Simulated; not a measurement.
# Cs on Ir(111): change of the work function, part 2 of 5

How does one ordered layer of Cs (fcc site) change the work function of Ir(111), and what dipole does each adsorbate carry?

Plane-wave DFT, PBE, built-in PAW.

So far, work function, upper face (eV): step 2 (the clean slab) 5.50.

### Step 3. The covered slab

System of this step: Cs/Ir(111). The cell holds 17 atoms: 16 Ir and 1 Cs. Cell: a = 5.431 Å, b = 5.431 Å, c = 28.363 Å, α = 90.0°, β = 90.0°, γ = 60.0°. Vacuum lies along c.

The clean slab as it ended is repeated in the plane and the adsorbate is set on one face; the cell's size fixes the coverage, and the k-mesh shrinks with it to keep the sampling density about even. Adsorbate and upper layers relax, since the dipole depends on the height.

File input.yaml:

```yaml
crystal:
  lattice:
    - [5.4305800796, 0.0, 0.0]
    - [2.7152900398, 4.7030203062, 0.0]
    - [0.0, 0.0, 28.3629784499]
  atoms:
    - { symbol: Ir, position: [0.0, 0.0, 0.3173150526] }
    - { symbol: Ir, position: [0.1666666667, 0.1666666667, 0.3954812099] }
    - { symbol: Ir, position: [0.3333333333, 0.3333333333, 0.4735606542] }
    - { symbol: Ir, position: [0.0, 0.0, 0.5513111682] }
    - { symbol: Ir, position: [0.0, 0.5, 0.3173150526] }
    - { symbol: Ir, position: [0.1666666667, 0.6666666667, 0.3954812099] }
    - { symbol: Ir, position: [0.3333333333, 0.8333333333, 0.4735606542] }
    - { symbol: Ir, position: [0.0, 0.5, 0.5513111682] }
    - { symbol: Ir, position: [0.5, 0.0, 0.3173150526] }
    - { symbol: Ir, position: [0.6666666667, 0.1666666667, 0.3954812099] }
    - { symbol: Ir, position: [0.8333333333, 0.3333333333, 0.4735606542] }
    - { symbol: Ir, position: [0.5, 0.0, 0.5513111682] }
    - { symbol: Ir, position: [0.5, 0.5, 0.3173150526] }
    - { symbol: Ir, position: [0.6666666667, 0.6666666667, 0.3954812099] }
    - { symbol: Ir, position: [0.8333333333, 0.8333333333, 0.4735606542] }
    - { symbol: Ir, position: [0.5, 0.5, 0.5513111682] }
    - { symbol: Cs, position: [0.1666666667, 0.1666666667, 0.6826849474] }
kpoints:
  mp_grid: { grid: [7, 7, 1] }
hamiltonian:
  xc: pbe
scf:
  occupations: { method: fermi_dirac, width: 0.1 }
  convergence: { dr2_threshold: 1.0e-08 }
efield:
  axis: 3
  dipole_correction: true
  ramp_position: 0.97
  ramp_width: 0.06
relax:
  f_tol: 0.02
  max_steps: 60
  constraints: [{ sites: [0, 1, 4, 5, 8, 9, 12, 13] }]
output:
  bader: true
  dos: { projected: true, e_range: [-8, 4] }
  write_potential: true
  write_density: true
  volumetric_format: npy
  elf: true
```

Launch:

```bash
dft run input.yaml --threads 4 --pin off --max-ram 6144MiB --backend cpu --events-out ev --progress --plain --runs-dir out
```

Numbers of over 12 decimals in the logs are rounded to 6 here.

The log of the run:

```text
[...]
Crystal: 17 atoms, lattice volume = 724.394 Å³
Basis set: ecut = 420 eV, 14129 PW (Γ), exchange–correlation on 80×80×384 points (8 copies of the dense FFT grid, shifted against one another)
Bands: 169, of which v1, the nominal top of the filled ones, is band 141 counted from 1 (140 counted from 0)
Symmetry: 6 space group operations
[...]
k-points: 8 of 49 (time reversal used)
[...]
SCF iter   1: F=—  HF=-196630.112108 eV  |F-HF|=—  |Δ(HF+E_count)|=         —  Δρ=7.36e-3  dr2=4.49e0  ethr=1.77e-3  p=0.487 e·Å  D=1.22e-1 V/Å  ΔV_dip=-3.45 eV  dr2_dipole=7.11e-1  V_vac-E_F(+/−)=1.73/5.18 eV  ⟨swp⟩=8.8  Hψ=6035  notcnv=0  defer=7
[...]
SCF iter  13: F=-196630.024791 eV  HF=-196630.024791 eV  |F-HF|=3.35e-9  |Δ(HF+E_count)|=   1.25e-9  Δρ=3.30e-7  dr2=1.88e-9  ethr=3.56e-12  p=0.473 e·Å  D=1.18e-1 V/Å  ΔV_dip=-3.35 eV  dr2_dipole=2.63e-10  V_vac-E_F(+/−)=2.16/5.51 eV  ⟨swp⟩=15.5  Hψ=9690  notcnv=0
SCF 1 converged in 13 iterations: F = -196630.024791 eV  dr2 = 1.88e-9
[...]
relax step   1: F+E_penalty+E_count = -196630.02479139 eV  Δ(F+E_penalty+E_count) = +0.000e0 eV  max|allowed force component| = 6.616e-1 eV/Å  Δτ_max = 0.0000 Å  (13 SCF iters, accepted)
[...]
SCF iter  10: F=-196630.097002 eV  HF=-196630.097002 eV  |F-HF|=2.27e-9  |Δ(HF+E_count)|=   2.60e-8  Δρ=4.37e-7  dr2=5.92e-9  ethr=3.56e-12  p=0.482 e·Å  D=1.20e-1 V/Å  ΔV_dip=-3.41 eV  dr2_dipole=4.57e-10  V_vac-E_F(+/−)=2.10/5.51 eV  ⟨swp⟩=15.1  Hψ=9713  notcnv=0
SCF 2 converged in 10 iterations: F = -196630.097002 eV  dr2 = 5.92e-9
[...]
relax step   2: F+E_penalty+E_count = -196630.09700212 eV  Δ(F+E_penalty+E_count) = -7.221e-2 eV  max|allowed force component| = 6.448e-1 eV/Å  Δτ_max = 0.0887 Å  (10 SCF iters, accepted)
SCF iter   1: F=—  HF=-196630.223274 eV  |F-HF|=—  |Δ(HF+E_count)|=         —  Δρ=2.00e-3  dr2=2.46e-1  ethr=2.83e-3  p=0.482 e·Å  D=1.20e-1 V/Å  ΔV_dip=-3.41 eV  dr2_dipole=5.92e-3  V_vac-E_F(+/−)=2.11/5.52 eV  ⟨swp⟩=4.2  Hψ=2524  notcnv=0  defer=10
[...]
SCF iter  12: F=-196630.215804 eV  HF=-196630.215804 eV  |F-HF|=5.82e-10  |Δ(HF+E_count)|=  4.07e-10  Δρ=3.91e-7  dr2=3.94e-9  ethr=3.56e-12  p=0.504 e·Å  D=1.26e-1 V/Å  ΔV_dip=-3.57 eV  dr2_dipole=3.16e-11  V_vac-E_F(+/−)=1.95/5.52 eV  ⟨swp⟩=12.9  Hψ=10137  notcnv=0
SCF 3 converged in 12 iterations: F = -196630.215804 eV  dr2 = 3.94e-9
[...]
relax step   3: F+E_penalty+E_count = -196630.21580426 eV  Δ(F+E_penalty+E_count) = -1.188e-1 eV  max|allowed force component| = 5.334e-1 eV/Å  Δτ_max = 0.1961 Å  (12 SCF iters, accepted)
[...]
relax step   4: F+E_penalty+E_count = -196630.29878960 eV  Δ(F+E_penalty+E_count) = -8.299e-2 eV  max|allowed force component| = 2.940e-1 eV/Å  Δτ_max = 0.1938 Å  (12 SCF iters, accepted)
[...]
relax step   5: F+E_penalty+E_count = -196630.32101327 eV  Δ(F+E_penalty+E_count) = -2.222e-2 eV  max|allowed force component| = 1.216e-1 eV/Å  Δτ_max = 0.1090 Å  (11 SCF iters, accepted)
[...]
relax step   6: F+E_penalty+E_count = -196630.32406758 eV  Δ(F+E_penalty+E_count) = -3.054e-3 eV  max|allowed force component| = 4.080e-2 eV/Å  Δτ_max = 0.0637 Å  (10 SCF iters, accepted)
SCF iter   1: F=—  HF=-196630.323261 eV  |F-HF|=—  |Δ(HF+E_count)|=         —  Δρ=2.46e-4  dr2=4.99e-3  ethr=1.40e-5  p=0.563 e·Å  D=1.41e-1 V/Å  ΔV_dip=-3.99 eV  dr2_dipole=1.38e-3  V_vac-E_F(+/−)=1.52/5.51 eV  ⟨swp⟩=2.0  Hψ=2018  notcnv=0  defer=18
[...]
SCF iter   8: F=-196630.324424 eV  HF=-196630.324424 eV  |F-HF|=1.72e-9  |Δ(HF+E_count)|=   5.41e-8  Δρ=5.39e-7  dr2=9.62e-9  ethr=3.56e-12  p=0.561 e·Å  D=1.40e-1 V/Å  ΔV_dip=-3.97 eV  dr2_dipole=9.21e-10  V_vac-E_F(+/−)=1.54/5.51 eV  ⟨swp⟩=11.6  Hψ=10244  notcnv=0
SCF 7 converged in 8 iterations: F = -196630.324424 eV  dr2 = 9.62e-9
relax step   7: F+E_penalty+E_count = -196630.32442406 eV  Δ(F+E_penalty+E_count) = -3.565e-4 eV  max|allowed force component| = 1.162e-3 eV/Å  Δτ_max = 0.0141 Å  (8 SCF iters, accepted)
NSCF: frozen V_eff on 8 k-points
[...]
WARN: The output density's exchange-correlation potential varies sharply where the density is thin. Do not read a vacuum level from v_tot or v_xc, or from such a field of the output density. On a cell that repeats whose density bears no net charge and no dipole along the vacuum's axis use v_es (v_loc + v_h of the components); under efield.dipole_correction with no amplitude use v_es + v_field, which holds any externa [...]
SCF converged after 8 iterations
Free energy (F): -196630.324424 eV
[...]
Internal energy: -196629.723299 eV  (E = F + TS)
E sigma→0 (E₀):  -196630.023862 eV
Entropy (-TS):   -0.601125 eV (-35.360 meV/atom)
Fermi energy:    6.381987 eV
Dipole field:    D = 0.140057 V/Å  (p = 0.560684 e·Å, saw-weighted, corrected)
Work function:   Φ+ = 1.5399 eV   Φ− = 5.5125 eV
[...]
--- Forces (eV/Å), atoms counted from 1 ---
  atom   1  Ir     0.00625077     0.00360888     0.13453497
  atom   2  Ir    -0.00000000    -0.00000000    -0.08112341
  atom   3  Ir    -0.00092150    -0.00053203     0.00116247
  atom   4  Ir    -0.00070974    -0.00040977    -0.00038068
  atom   5  Ir    -0.00000000    -0.00721777     0.13453497
  atom   6  Ir     0.02808495    -0.01621485    -0.15135579
  atom   7  Ir     0.00000000     0.00106405     0.00116247
  atom   8  Ir     0.00000000     0.00081954    -0.00038068
  atom   9  Ir    -0.00625077     0.00360888     0.13453497
  atom  10  Ir    -0.00000000     0.03242970    -0.15135579
  atom  11  Ir     0.00092150    -0.00053203     0.00116247
  atom  12  Ir     0.00070974    -0.00040977    -0.00038068
  atom  13  Ir    -0.00000000    -0.00000000     0.12949846
  atom  14  Ir    -0.02808495    -0.01621485    -0.15135579
  atom  15  Ir     0.00000000     0.00000000    -0.00087690
  atom  16  Ir     0.00000000     0.00000000     0.00052797
  atom  17  Cs    -0.00000000    -0.00000000     0.00004020
  max |Σ_I F_I| component: 5.08e-5 eV/Å
--- Band table (eV; the first three rows and the last of 8) ---
  k-point 0: bands = [... 137 lower, 7.0227, 7.0227, 7.0325, 7.1618, 7.1618, 7.3763, 7.3763, 7.3822, ... 24 higher]
  k-point 1: bands = [... 137 lower, 6.7423, 6.8487, 6.8558, 6.8774, 6.9356, 7.0685, 7.0839, 7.0994, ... 24 higher]
  k-point 2: bands = [... 137 lower, 6.0955, 6.1683, 6.2048, 6.4173, 6.4999, 6.5421, 6.6081, 6.6218, ... 24 higher]
  k-point 7: bands = [... 137 lower, 6.0609, 6.1130, 6.1197, 6.1343, 6.1681, 6.4189, 6.4258, 6.6273, ... 24 higher]
--- Relaxed structure (7 steps of the walk, 7 accepted, 0 SCFs on fresh bases) ---
  F+E_penalty+E_count = -196630.32442406 eV   max|allowed force component| = 1.162e-3 eV/Å
  atoms:
    - { symbol: Ir, position: [-1.7959490104491818e-17, -1.795949010449182e-17, 0.317315] }
    - { symbol: Ir, position: [0.166667, 0.166667, 0.395481] }
    - { symbol: Ir, position: [0.333415, 0.333415, 0.473918] }
    - { symbol: Ir, position: [-0.0011895, -0.0011895, 0.551676] }
    - { symbol: Ir, position: [0.0, 0.500000, 0.317315] }
    - { symbol: Ir, position: [0.166667, 0.666667, 0.395481] }
    - { symbol: Ir, position: [0.333415, 0.833170, 0.473918] }
    - { symbol: Ir, position: [-0.0011895, 0.502379, 0.551676] }
    - { symbol: Ir, position: [0.500000, -1.795949010449182e-17, 0.317315] }
    - { symbol: Ir, position: [0.666667, 0.166667, 0.395481] }
    - { symbol: Ir, position: [0.833170, 0.333415, 0.473918] }
    - { symbol: Ir, position: [0.502379, -0.0011895, 0.551676] }
    - { symbol: Ir, position: [0.5, 0.500000, 0.317315] }
    - { symbol: Ir, position: [0.666667, 0.666667, 0.395481] }
    - { symbol: Ir, position: [0.833333, 0.833333, 0.473023] }
    - { symbol: Ir, position: [0.5, 0.500000, 0.552591] }
    - { symbol: Cs, position: [0.166667, 0.166667, 0.660218] }
--- Bader charges: 17 sites ---
  site symbol  charge [e]  shift [e]
     0     Ir     -0.0616     0.0000
     1     Ir      0.0630     0.0000
     2     Ir      0.0514     0.0000
     3     Ir     -0.2066     0.0000
     4     Ir     -0.0617     0.0000
     5     Ir      0.0636     0.0000
     6     Ir      0.0514     0.0000
     7     Ir     -0.2066     0.0000
     8     Ir     -0.0616     0.0000
     9     Ir      0.0636     0.0000
    10     Ir      0.0514     0.0000
    11     Ir     -0.2066     0.0000
    12     Ir     -0.0642     0.0000
    13     Ir      0.0636     0.0000
    14     Ir      0.0568     0.0000
    15     Ir     -0.1960     0.0000
    16     Cs      0.6002     0.0000
  estimated error of the sums over rays = 4.7e-4 e
```

It took 4 min on 4 threads of Arm Neoverse V2, shared host; peak memory 3 GiB; 15 min of CPU time.

Step by step:

```
step  energy less that of the first step (eV)  largest force component (eV/Å)
   1                                   0.0000                          0.6616
   2                                  -0.0722                          0.6448
   3                                  -0.1910                          0.5334
   4                                  -0.2740                          0.2940
   5                                  -0.2962                          0.1216
   6                                  -0.2993                          0.0408
   7                                  -0.2996                          0.0012
```

Forces are held to the 6 operations that the run works with; a distortion that breaks them can't arise in this run.

The atoms that moved most (Å):

```
atom      dx      dy      dz  length
Cs17   0.000   0.000  -0.637   0.637
Ir16   0.000   0.000   0.036   0.036
Ir15   0.000   0.000  -0.015   0.015
 Ir8   0.000   0.011   0.010   0.015
 Ir4  -0.010  -0.006   0.010   0.015
Ir12   0.010  -0.006   0.010   0.015
 Ir3   0.001   0.000   0.010   0.010
 Ir7   0.000  -0.001   0.010   0.010
```

This step gave:

```yaml
energy_at_zero_smearing: -196630.0239 eV
work_function_upper_face: 1.540 eV
work_function_lower_face: 5.512 eV
dipole_along_the_normal: 0.5607 e·Å
step_between_the_vacuum_levels: -3.973 eV
```

Running mean over 2.217 Å of the planar mean; the ramp of the sawtooth is left out. Table of electron's electrostatic potential energy less the Fermi level by z:

| z (Å) | electron's electrostatic potential energy less the Fermi level (eV) |
| --- | --- |
| 4 | 5.51 |
| 5 | 5.51 |
| 6 | 5.43 |
| 7 | 4.27 |
| 8 | -5.48 |
| 9 | -12.7 |
| 10 | -13.3 |
| 11 | -13.5 |
| 12 | -13.5 |
| 13 | -13.5 |
| 14 | -13.4 |
| 15 | -13.2 |
| 16 | -11.8 |
| 17 | -2.66 |
| 18 | -0.473 |
| 19 | -2.12 |
| 20 | -0.607 |
| 21 | 1.03 |
| 22 | 1.38 |
| 23 | 1.48 |
| 24 | 1.52 |
| 25 | 1.53 |

The density of states has structure finer than the step of the table below, so its rows give means over 0.25 eV, whole bins alone (the curve runs from -8 to 1.98 eV). Peaks (eV: height): -3.970: 43.8, -3.580: 42.8, -3.460: 49.9, -3.280: 42.4, -2.950: 41.4, -2.080: 50.1, -1.950: 35.7.

The density of states by energy, zero at the Fermi level; means over each step:

energy (eV), density of states (states/eV a cell) and a bar from the least value:
```
    -7.75        3.3 
    -7.50       10.5 ########
    -7.25       13.5 ###########
    -7.00        9.9 #######
    -6.75       14.4 ############
    -6.50       18.7 ################
    -6.25       19.0 #################
    -6.00       18.4 ################
    -5.75       12.4 ##########
    -5.50       13.0 ##########
    -5.25       17.6 ###############
    -5.00       15.5 #############
    -4.75       18.4 ################
    -4.50       13.3 ###########
    -4.25       16.9 ##############
    -4.00       22.9 #####################
    -3.75       23.0 #####################
    -3.50       31.6 ##############################
    -3.25       27.0 #########################
    -3.00       29.6 ############################
    -2.75       22.2 ####################
    -2.50       15.6 #############
    -2.25       11.9 #########
    -2.00       30.8 #############################
    -1.75       16.4 ##############
    -1.50       13.1 ##########
    -1.25       19.0 #################
    -1.00       21.3 ###################
    -0.75       23.3 #####################
    -0.50       17.9 ###############
    -0.25       17.0 ###############
     0.00       18.2 ################
     0.25       19.3 #################
     0.50       23.0 #####################
     0.75       27.8 ##########################
     1.00       18.3 ################
     1.25       12.6 ##########
     1.50       10.7 ########
     1.75        8.4 #####
```

Projected DOS per atom over height of the atomic layer and energy from the Fermi level. Layers: Ir4 Ir4 Ir4 Ir4 Cs from below.

Ten even steps from '0' (0.01 states/eV) to '9' (2.15 states/eV), each cell a mean:
```
11122
22222
57753
65553
54451
64360
84570
53340
75571
42240
94490
86680
77670
45540
34430
45540
33330
45540
46640
15510
15410
01100
```
Columns: height of the atomic layer (Å) from 9 to 18.7 (not evenly spaced); rows upwards: energy from the Fermi level (eV) from -7.96 to 1.95.

ELF in the ca plane at fractional y = 0.167, with atoms of Ir and Cs within 0.2 Å of it. It is the smooth field of the valence electrons, not physical close to the nuclei.

Values, 8 rows by 16 columns, each cell a mean:
```
0.34 0.28 0.30 0.31 0.41 0.31 0.41 0.30 0.16 0.62 0.52 0.10 0.04 0.06 0.04 0.01
0.29 0.39 0.46 0.30 0.31 0.25 0.31 0.30 0.13 0.07 0.07 0.02 0.05 0.06 0.04 0.01
0.30 0.50 0.55 0.28 0.28 0.18 0.32 0.33 0.17 0.02 0.01 0.02 0.06 0.07 0.04 0.01
0.29 0.40 0.47 0.29 0.30 0.25 0.31 0.30 0.14 0.05 0.05 0.02 0.05 0.06 0.04 0.01
0.34 0.28 0.30 0.31 0.41 0.31 0.41 0.31 0.16 0.60 0.50 0.09 0.04 0.06 0.04 0.01
0.29 0.39 0.46 0.30 0.31 0.25 0.30 0.27 0.43 0.78 0.82 0.27 0.04 0.05 0.04 0.01
0.30 0.50 0.55 0.28 0.28 0.18 0.32 0.28 0.56 0.23 0.76 0.37 0.04 0.05 0.04 0.01
0.29 0.40 0.47 0.30 0.30 0.25 0.31 0.27 0.45 0.74 0.82 0.29 0.04 0.05 0.04 0.01
```
Columns run along c (16.0 Å, from fractional 0.32 to 0.89 of the cell), rows up along a (5.4 Å). Atoms in or near the plane, at fractional coordinates: Ir at (0.40, 0.17), Ir at (0.40, 0.67), Cs at (0.66, 0.17).

Electrostatic potential energy in the ca plane at fractional y = 0.167, with atoms of Ir and Cs within 0.2 Å of it. With pseudopotentials it is smooth inside the atoms' cores, unlike the true potential.

Values in eV, 8 rows by 16 columns, each cell a mean:
```
 -9   4   2  -1 -21   1 -20   3   8   2   5   8   9   9   9   9
  0 -14 -23   2  -5   5  -4   7  10   8   8   8   9   9   9   9
  5 -32 -42   2   6   8   7   9  10   9   8   8   9   9   9   9
  0 -16 -25   2  -3   5  -3   7  10   8   8   8   9   9   9   9
 -9   4   2  -1 -21   1 -20   3   8   2   5   8   9   9   9   9
  0 -14 -23   2  -5   5  -3   6   1 -17  -7   7   9   9   9   9
  5 -32 -42   2   6   9   7   9  -5 -17 -13   7   9   9   9   9
  0 -16 -25   2  -3   6  -3   6   0 -18  -8   7   9   9   9   9
```
Columns run along c (16.0 Å, from fractional 0.32 to 0.89 of the cell; values clipped at the 3rd and 97th percentile), rows up along a (5.4 Å). Atoms in or near the plane, at fractional coordinates: Ir at (0.40, 0.17), Ir at (0.40, 0.67), Cs at (0.66, 0.17).

Valence density in the ca plane at fractional y = 0.167, with atoms of Ir and Cs within 0.2 Å of it. It is the smooth field of the valence electrons, not physical close to the nuclei.

Values in e/Å³, 8 rows by 16 columns, each cell a mean:
```
1.0 0.4 0.5 0.6 1.6 0.5 1.6 0.4 0.1 0.2 0.1 0.0 0.0 0.0 0.0 0.0
0.5 1.6 2.4 0.5 0.8 0.4 0.7 0.3 0.0 0.0 0.0 0.0 0.0 0.0 0.0 0.0
0.4 4.2 6.3 0.5 0.3 0.2 0.3 0.2 0.0 0.0 0.0 0.0 0.0 0.0 0.0 0.0
0.5 1.8 2.7 0.5 0.7 0.3 0.7 0.3 0.0 0.0 0.0 0.0 0.0 0.0 0.0 0.0
1.0 0.4 0.5 0.6 1.6 0.5 1.6 0.4 0.1 0.2 0.1 0.0 0.0 0.0 0.0 0.0
0.5 1.6 2.4 0.5 0.8 0.3 0.7 0.3 0.3 0.9 0.6 0.0 0.0 0.0 0.0 0.0
0.4 4.2 6.3 0.5 0.3 0.2 0.3 0.2 0.5 0.5 0.8 0.1 0.0 0.0 0.0 0.0
0.5 1.8 2.7 0.5 0.7 0.3 0.7 0.3 0.3 0.9 0.6 0.0 0.0 0.0 0.0 0.0
```
Columns run along c (16.0 Å, from fractional 0.32 to 0.89 of the cell), rows up along a (5.4 Å). Atoms in or near the plane, at fractional coordinates: Ir at (0.40, 0.17), Ir at (0.40, 0.67), Cs at (0.66, 0.17).

The relaxation took 7 steps and lowered the energy by 0.30 eV; the largest force on the free atoms ends at 0.0012 eV/Å.

By hand: a sheet of dipoles makes a step −p/(ε₀A) in the electron's potential. With e/ε₀ = 180.95 V·Å, p = 0.5607 e·Å and A = 25.54 Å², that is −180.95 × (0.5607) / 25.54 = -3.972 eV, and the two vacuum levels of the run differ by -3.973 eV.

The covered face has 1.54 eV, -3.96 eV against the clean one; the bare back face has moved by +0.01 eV, a measure of how thin the slab is.

### Step 4. Work function against coverage

This step: plane-wave DFT, PBE, built-in PAW; work function against coverage.

The runs are now put side by side.

This step gave:

| Quantity | Value |
| --- | --- |
| work function of the clean face | 5.495 eV |
| largest change of the work function | -3.955 eV |

Table of work function of the covered face by coverage:

| coverage (adsorbates/nm²) | work function of the covered face (eV) |
| --- | --- |
| 0.00 | 5.50 |
| 3.92 | 1.54 |

The dipole per adsorbate comes from the change of the cell's dipole. Coverage, by row:

```
coverage (1/nm²)  coverage (ML)  work function (eV)  change (eV)  dipole per adsorbate, positive end outwards (debye)  mean height of the added atoms over the highest substrate atom (Å)
           3.915           0.25                1.54       -3.955                                                2.689                                                               3.053
```

[end of part 2 of 5]

[Logs are printed without paths, hosts, clocks, repeated set-up lines and the standing remarks that a program may print on its own settings, such as how far it seeks lower states.]

[Hosts, paths, dates, database ids (printed as entryN), source tags and the programs' standing remarks are cut or masked in the printed files.]

[Maps of the electrostatic potential energy from the program leave out the sawtooth potential of an applied field or a dipole correction, so their vacuum need not be flat; planar profiles and work functions include it.]

[The density of states shown here was stored with 400 of the rows of the run's finer table, so its peaks can read low, often by over a quarter, or be missed, and its means over a window can be off by a tenth or more.]
